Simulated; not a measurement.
# Ga3P2N: competing structures

Theory: DFT PBE, scalar-relativistic, plane waves, PAW. All cells share a 420 eV cutoff and Γ-centred k meshes spaced at most about 0.3 Å⁻¹ (about 0.25 or finer for metals, 2π included). Spin is collinear in cells that carry moments; the others ran without spin or lost their moments.

Energies over the elements count from the elements' standard structures at the same level (N₂ as a molecule), with no fitted energy shifts. The references include black phosphorus.

All energies are static (0 K, no zero-point motion). Larger cells and other orderings weren't all tried, so the list isn't exhaustive. The zero gap of P6/mmm at 19.4 Å³/atom, P6/mmm at 20.3 Å³/atom may come from the functional, which often closes small gaps. The reference form of P is held partly by dispersion forces, which this level lacks. The magnetic state reached may not be the lowest.

Invented guesses were relaxed alike, and ends that match in structure, energy and magnetic state were merged. ΔE counts from the first row. Coordination counts N or P atoms around Ga (for each partner element, those within 1.25 times its shortest distance or 1.15 times the sum of covalent radii, where it is the nearest in units of that sum or under 1.3). The ends were matched against large subsets of the Crystallography Open Database and the Materials Project, so a missing match doesn't prove that a structure is unreported.

| # | reached from | type and space group | atoms | Å³/atom | coordination | ΔE (meV/atom) | gap on mesh (eV) | moments | in databases |
| --- | --- | --- | --- | --- | --- | --- | --- | --- | --- |
| 1 | Ba2H3Br type (P-3m1) | P-3m1 (No. 164) | 6 | 14.6 | Ga 6 | 0 | 0.00 | none | no match |
| 2 | La2MgAl3 type (R-3m) | R-3m (No. 166) | 6 | 15.9 | Ga 4 | 179 | 0.00 | none | no match |
| 3 | ErCo3Ge2 type (P6mm), changed on relaxing | P6/mmm (No. 191) | 6 | 19.4 | Ga 4 | 677 | 0.00 | parallel, 1.8 μB | no match |
| 4 | TmB2Ir3 type (P6/mmm) | P6/mmm (No. 191) | 6 | 20.3 | Ga 4 | 759 | 0.00 | parallel, 2.3 μB | no match |

The lowest: Space group P-3m1 (No. 164), trigonal, a = 3.378 Å, c = 8.873 Å. Around Ga on a site of symmetry 3m lie 3 N at 2.28 Å and 3 P at 2.57 Å; around Ga on a site of symmetry -3m lie 6 P at 2.51 Å; P has 6 Ga at 2.51–2.57 Å; around N lie 6 Ga at 2.28 Å. Its energy over the elements is +0.17 eV/atom. A positive value: parting into the elements would lower its energy. An observed structure of this formula, if there is one, may be missing.

```cif
data_structure
_symmetry_space_group_name_H-M 'P-3m1'
_symmetry_Int_Tables_number 164
_cell_length_a 3.3777
_cell_length_b 3.3777
_cell_length_c 8.8732
_cell_angle_alpha 90.000
_cell_angle_beta 90.000
_cell_angle_gamma 120.000
_cell_volume 87.67
loop_
_atom_site_label
_atom_site_type_symbol
_atom_site_symmetry_multiplicity
_atom_site_Wyckoff_symbol
_atom_site_fract_x
_atom_site_fract_y
_atom_site_fract_z
_atom_site_occupancy
Ga1 Ga 2 d 0.33333 0.66667 0.36609 1
Ga2 Ga 1 a 0.00000 0.00000 0.00000 1
P1 P 2 d 0.33333 0.66667 0.82272 1
N1 N 1 b 0.00000 0.00000 0.50000 1
```

The second: Space group R-3m (No. 166), trigonal, a = 6.297 Å, c = 8.342 Å. Ga has 2 N at 2.29 Å and 2 P at 2.48 Å; P is surrounded by 1 P at 2.20 Å and 3 Ga at 2.48 Å; around N lie 6 Ga at 2.29 Å. Counting N or P atoms around Ga, the first has Ga 6 and the second has Ga 4. The second holds P–P pairs (shortest 2.20 Å); in the first the shortest P–P distance is 3.38 Å. Cells relaxed within their symmetry can be saddle points.

```cif
data_structure
_symmetry_space_group_name_H-M 'R-3m:H'
_symmetry_Int_Tables_number 166
_cell_length_a 6.2970
_cell_length_b 6.2970
_cell_length_c 8.3415
_cell_angle_alpha 90.000
_cell_angle_beta 90.000
_cell_angle_gamma 120.000
_cell_volume 286.45
loop_
_atom_site_label
_atom_site_type_symbol
_atom_site_symmetry_multiplicity
_atom_site_Wyckoff_symbol
_atom_site_fract_x
_atom_site_fract_y
_atom_site_fract_z
_atom_site_occupancy
Ga1 Ga 9 d 0.83333 0.16667 0.16667 1
P1 P 6 c 0.33333 0.66667 0.29829 1
N1 N 3 a 0.00000 0.00000 0.00000 1
```

Some structure types and database cells were kept out of the candidates from the start, so a known form may be missing.
